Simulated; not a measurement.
## CsI: modes and screening against the lattice constant

These are results of DFT PBE+D3(BJ), scalar-relativistic, plane waves, PAW, not measurements. Cutoff 420 eV, 6×6×6 k-points (Γ-centred), fixed occupations. No spin polarisation. Phonons by linear response, acoustic sum rule imposed.

The cell is fixed (symmetry leaves no force on the atoms) and stands under -0.1 GPa:
```
CELL_PARAMETERS angstrom
0.00000 3.87000 3.87000
3.87000 0.00000 3.87000
3.87000 3.87000 0.00000
ATOMIC_POSITIONS crystal
Cs 0.00000 0.00000 0.00000
I 0.50000 0.50000 0.50000
```

The cell is the ideal cubic rocksalt prototype; this isn't the usual structure of the compound. Spin–orbit coupling is left out, which matters for heavy elements.

Question: How do the optical zone-centre modes (counted from the lowest optical one, degenerate ones once; i marks imaginary ones; without the LO field) and the screening change over a = 7.609 and 7.740 Å?

Answer:
```csv
a (Å),7.609,7.740
pressure (GPa),0.4,-0.1
gap on the mesh (eV),4.08,3.96
ε∞,2.86,2.77
ε0,5.1,5.4
mode 1 (cm⁻¹),68,61
```

Cost: 2 runs of about 2.2 core-minutes in all, on Intel Xeon Processor @ 2.50GHz (Skylake/Cascade Lake) (shared hosts).